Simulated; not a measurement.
# CuF2: one geometry, two states

Aim: solve CuF2 (a distorted cell) from each of its saved states, at one geometry and mesh, and see which is lowest and how they differ.

All numbers below are computed with an electronic-structure code (DFT, r2SCAN, plane waves, PAW).

## (1) The system as given

Cell: a = 3.446 Å, b = 4.680 Å, c = 4.766 Å, α = 88.90°, β = 83.72°, γ = 90.51°. Nearest neighbours (Å): Cu1: 4 F at 1.90 to 2.10; Cu2: 4 F at 1.91 to 2.13; F3: 2 Cu at 1.98 to 2.13; F4: 2 Cu at 1.90 to 1.96; F5: 2 Cu at 1.91 to 1.94; F6: 2 Cu at 1.96 to 2.10.

As a file:

```
CELL_PARAMETERS angstrom
3.44637 -0.01510 -0.01418
-0.02084 4.67982 0.04772
0.54123 0.04549 4.73509
ATOMIC_POSITIONS crystal
Cu 0.98837 0.00203 0.00288
Cu 0.47450 0.52673 0.50982
F 0.94591 0.31328 0.27848
F 0.55375 0.80007 0.19153
F 0.04673 0.72018 0.70907
F 0.47678 0.21223 0.78721
```

The states: A, Cu1 up, Cu2 up (collinear spin); B, Cu1 up, Cu2 down (collinear spin). Each run reads its own saved solution as saved_state.

## (2) State A: the run

Input file input.yaml:

```yaml
crystal:
  lattice:
    - [3.44637, -0.015095, -0.014185]
    - [-0.020843, 4.679821, 0.047717]
    - [0.541228, 0.045488, 4.735093]
  atoms:
    - { symbol: Cu, position: [0.988369, 0.002034, 0.002876], spin: 1.0 }
    - { symbol: Cu, position: [0.474504, 0.52673, 0.509823], spin: 1.0 }
    - { symbol: F, position: [0.945907, 0.313284, 0.278482] }
    - { symbol: F, position: [0.553752, 0.800071, 0.191531] }
    - { symbol: F, position: [0.046731, 0.720183, 0.709073] }
    - { symbol: F, position: [0.476783, 0.212228, 0.787206] }
kpoints:
  mp_grid: { grid: [5, 4, 4], shift: [0.5, 0.5, 0.5] }
magnetization:
  spin_polarized: true
scf:
  occupations: { method: methfessel_paxton, width: 0.0133 }
  lower_state_search: "off"
  max_iter: 200
hamiltonian:
  pseudopotentials: { kind: paw }
  xc: r2scan
basis:
  ecutwfc: 500
  fft_grid_basis: typed
output:
  forces: true
  stress: true
  eigenvalues: true
  bader: true
  populations: true
  elf: true
  write_potential: true
  volumetric_format: npy
  dos:
    e_range: [-12, 8]
    de: 0.05
    projected: { site_lists: { Cu: [Cu], F: [F] } }
checkpoint:
  read: saved_state
```

Standard output, cut to the lines that bear on the results:

```text
Warning: RAYON_NUM_THREADS=1 ignored (pool sized by the plan → 1); use --threads N
[...]
Pseudopotentials: kind: paw
Pseudopotential: Cu, paw, valence charge 19, recommended cutoff 500 eV (meta_gga), Cu.paw
Pseudopotential: F, paw, valence charge 7, recommended cutoff 500 eV (meta_gga), F.paw
Functional definition: r2SCAN
[...]
Crystal: 6 atoms, lattice volume = 76.396 Å³
Basis set: ecut = 500 eV, 1949 PW (Γ), exchange–correlation on 108×144×144 points (64 copies of the dense FFT grid, shifted against one another)
Bands: 41, of which v1, the nominal top of the filled ones, is band 33 counted from 1 (32 counted from 0)
Symmetry: 1 space group operations
Space group: P1 (ITA 1), of the structure as read, at distance tolerance 4.2e-5 Å
Magnetic group: BNS 1.1 (UNI 1), of the structure as read, at distance tolerance 4.2e-5 Å
k-points: 40 of 80 (time reversal used)
[...]
Starting moments: Σ|m| = 2 μB on 2 of 6 sites; this step starts from the density that it was given
[...]
SCF iter   1: F=—  HF=-16499.847024 eV  |F-HF|=—  |Δ(HF+E_count)|=         —  Δρ=1.54e-2 (↑7.91e-3 ↓1.54e-2)  dr2=2.01e-2  dr2_τ=9.35e-3  dr2_m=2.53e-2  M=2.000 μB ∫|m|=2.171 μB  β_m=0.30  ethr=3.01e-5  ⟨swp⟩=2.2  Hψ=17647  notcnv=0
[...]
spin=Collinear: Resta preconditioning applied to the charge; magnetization (m = ρ↑ − ρ↓) channel mixes plain (no charge-response kernel on spin).
[...]
E sigma→0 (E₀):  -16500.404774 eV
Fermi energy:    4.515020 eV
Step filling:    the computed levels leave a gap of 0.8042 eV = 60.5 smearing widths at the electron count; against every level under it full and every level over it empty, smearing changes F+E_penalty+E_count by +0.00e0 meV and its σ→0 estimate by +0.00e0 meV
[...]
--- Forces (eV/Å), atoms counted from 1 ---
  atom   1  Cu     0.67321998     0.94254706    -0.14866113
  atom   2  Cu     0.80775122    -0.88125975    -0.51328919
  atom   3  F     -0.28536630    -0.10765742     0.15879582
  atom   4  F     -0.41294100    -0.14294488     0.47843960
  atom   5  F     -0.10319032     0.03764282    -0.01083050
  atom   6  F     -0.67946449     0.15163387     0.03550068
[...]
--- Stress (GPa, compression-positive) ---
       -8.221856       0.453404       2.509927
        0.453434      -9.286457      -0.796301
        2.509711      -0.796440      -9.950147
  P = ⅓ Tr σ = -9.1528 GPa (-91.528 kbar)
--- Band table (eV; the first three rows and the last of 80) ---
[...]
--- Löwdin populations: 6 sites ---
  site symbol       q [e]    m [muB]
     0     Cu     17.5748     0.7432
     1     Cu     17.5857     0.7339
     2      F      7.6454     0.1234
     3      F      7.6338     0.1262
     4      F      7.6344     0.1261
     5      F      7.6385     0.1259
  spilling = 0.004354 (of n_electrons = 66.000000)
--- Bader charges: 6 sites ---
  site symbol  charge [e]  shift [e]    m [muB]
     0     Cu      1.4340     0.0041     0.7954
     1     Cu      1.4224     0.0041     0.7851
     2      F     -0.7210     0.0013     0.1062
     3      F     -0.7099     0.0026     0.1033
     4      F     -0.7102     0.0027     0.1028
     5      F     -0.7153     0.0014     0.1072
  estimated error of the sums over rays = 2.1e-4 e
```

Run time: 76 s. Hardware: 1 thread of an x86-64 CPU, shared host; peak memory 0.68 GiB.

## (3) What state A looks like

Counts of states in windows (eV from the Fermi level; tetrahedra), total and projected:

| from | to | total | up | down | Cu d | F p |
| --- | --- | --- | --- | --- | --- | --- |
| -7.0 | -6.0 | 2.95 | 2.00 | 0.95 | 0.65 | 2.08 |
| -6.0 | -5.0 | 5.15 | 2.76 | 2.38 | 1.05 | 3.91 |
| -5.0 | -4.0 | 7.64 | 3.62 | 4.01 | 1.44 | 6.05 |
| -4.0 | -3.0 | 6.49 | 3.07 | 3.42 | 1.35 | 5.05 |
| -3.0 | -2.0 | 8.43 | 5.61 | 2.82 | 5.32 | 3.00 |
| -2.0 | -1.0 | 9.29 | 4.84 | 4.43 | 6.77 | 2.35 |
| -1.0 | 0.0 | 2.08 | 0.09 | 1.99 | 1.66 | 0.35 |
| 0.0 | 1.0 | 1.03 | 0.00 | 1.03 | 0.80 | 0.19 |
| 1.0 | 2.0 | 0.97 | 0.00 | 0.97 | 0.70 | 0.25 |
| 2.0 | 3.0 | 0.00 | 0.00 | 0.00 | 0.00 | 0.00 |
| 3.0 | 4.0 | 0.02 | 0.02 | 0.00 | 0.00 | 0.00 |
| 4.0 | 5.0 | 0.24 | 0.13 | 0.11 | 0.00 | 0.02 |

Gathered by element (positive charge: electrons given up): Löwdin charges also hold the electrons that the projection spills.

| element | atoms | Bader charge (e) | Bader volume (Å³) | Löwdin charge (e) | Bader moment, size (μB) |
| --- | --- | --- | --- | --- | --- |
| Cu | 2 | +1.42 to +1.43 | 10.0 to 10.3 | +1.41 to +1.42 | 0.79 to 0.80 |
| F | 4 | -0.72 to -0.71 | 13.6 to 14.6 | -0.65 to -0.63 | 0.10 to 0.11 |

Löwdin charges rest on a small set of atomic orbitals that misses 0.4 % of the electrons, so they need not add up to the cell's charge and can differ from Bader's even in sign.

The main site moments: Cu1 up, Cu2 up.

## (4) Run from state B

Changes to input.yaml since step 2:

```diff
@@ -7,3 +7,3 @@
     - { symbol: Cu, position: [0.988369, 0.002034, 0.002876], spin: 1.0 }
-    - { symbol: Cu, position: [0.474504, 0.52673, 0.509823], spin: 1.0 }
+    - { symbol: Cu, position: [0.474504, 0.52673, 0.509823], spin: -1.0 }
     - { symbol: F, position: [0.945907, 0.313284, 0.278482] }
```

Standard output, cut to the lines that bear on the results:

```text
Warning: RAYON_NUM_THREADS=1 ignored (pool sized by the plan → 1); use --threads N
[...]
[... 4 set-up lines as earlier in the session ...]
[...]
Crystal: 6 atoms, lattice volume = 76.396 Å³
Basis set: ecut = 500 eV, 1949 PW (Γ), exchange–correlation on 108×144×144 points (64 copies of the dense FFT grid, shifted against one another)
Bands: 41, of which v1, the nominal top of the filled ones, is band 33 counted from 1 (32 counted from 0)
[... 2 set-up lines as earlier in the session ...]
Magnetic group: BNS 1.1 (UNI 1), of the structure as read, at distance tolerance 4.2e-5 Å
k-points: 40 of 80 (time reversal used)
[...]
  atom   6  F     -0.74783717     0.17550357     0.02532385
[...]
--- Stress (GPa, compression-positive) ---
       -8.340144       0.430498       2.684141
        0.430443      -9.665093      -0.820947
        2.684064      -0.820931     -10.266418
  P = ⅓ Tr σ = -9.4239 GPa (-94.239 kbar)
--- Band table (eV; the first three rows and the last of 80) ---
[...]
--- Löwdin populations: 6 sites ---
  site symbol       q [e]    m [muB]
     0     Cu     17.5803     0.7092
     1     Cu     17.5883    -0.7081
     2      F      7.6444     0.0179
     3      F      7.6298     0.0096
     4      F      7.6311    -0.0069
     5      F      7.6400    -0.0218
  spilling = 0.004334 (of n_electrons = 66.000000)
--- Bader charges: 6 sites ---
  site symbol  charge [e]  shift [e]    m [muB]
     0     Cu      1.4298     0.0041     0.7485
     1     Cu      1.4206     0.0041    -0.7473
     2      F     -0.7203     0.0013     0.0146
     3      F     -0.7064     0.0026     0.0052
     4      F     -0.7073     0.0027    -0.0030
     5      F     -0.7165     0.0015    -0.0179
  estimated error of the sums over rays = 2.1e-4 e
```

It took 78 s on 1 thread of an x86-64 CPU, shared host; peak memory 0.69 GiB.

## (5) State B: levels and charges

States per cell by energy window, from dos.tsv and pdos.tsv (tetrahedra; eV from the Fermi level):

| from | to | total | up | down | Cu d | F p |
| --- | --- | --- | --- | --- | --- | --- |
| -7.0 | -6.0 | 4.00 | 2.00 | 2.00 | 0.93 | 2.80 |
| -6.0 | -5.0 | 4.79 | 2.38 | 2.42 | 0.91 | 3.73 |
| -5.0 | -4.0 | 7.77 | 3.91 | 3.85 | 1.44 | 6.19 |
| -4.0 | -3.0 | 6.15 | 3.12 | 3.03 | 1.24 | 4.85 |
| -3.0 | -2.0 | 9.16 | 4.42 | 4.73 | 6.17 | 2.86 |
| -2.0 | -1.0 | 8.13 | 4.18 | 3.97 | 6.04 | 1.96 |
| -1.0 | 0.0 | 2.00 | 1.00 | 1.00 | 1.54 | 0.40 |
| 0.0 | 1.0 | 1.78 | 1.00 | 0.79 | 1.33 | 0.40 |
| 1.0 | 2.0 | 0.21 | 0.00 | 0.21 | 0.16 | 0.05 |
| 2.0 | 3.0 | 0.00 | 0.00 | 0.00 | 0.00 | 0.00 |
| 3.0 | 4.0 | 0.04 | 0.02 | 0.02 | 0.00 | 0.00 |
| 4.0 | 5.0 | 0.25 | 0.12 | 0.13 | 0.00 | 0.02 |

By element, from the tables in the log (a charge is positive for electrons lost): Löwdin charges also hold the electrons that the projection spills.

| element | atoms | Bader charge (e) | Bader volume (Å³) | Löwdin charge (e) | Bader moment, size (μB) |
| --- | --- | --- | --- | --- | --- |
| Cu | 2 | +1.42 to +1.43 | 10.1 to 10.3 | +1.41 to +1.42 | 0.75 |
| F | 4 | -0.72 to -0.71 | 13.6 to 14.6 | -0.64 to -0.63 | 0.00 to 0.02 |

The Löwdin projection spills 0.4 % of the electrons and depends on the orbitals chosen; where it disagrees with Bader's partition, neither is an observable.

The main site moments: Cu1 up, Cu2 down.

## (6) The states side by side

| state | free energy (meV/atom) | largest site moment (μB) | size of the net moment (μB/cell) | gap (eV) | pressure (GPa) | largest force (eV/Å) | SCF cycles |
| --- | --- | --- | --- | --- | --- | --- | --- |
| A | 6.3 | 0.79 | 2.00 | 0.80 | -9.2 | 1.30 | 10 |
| B | 0.0 | 0.74 | 0.00 | 1.03 | -9.4 | 1.30 | 10 |

**Reading.** State B wins by 6.3 meV per atom over A. Every run converged, so convergence alone does not show that a state is the lowest.

The gaps are Kohn-Sham values of a semilocal functional, not quasiparticle or optical gaps. Such gaps usually fall short of the measured ones.
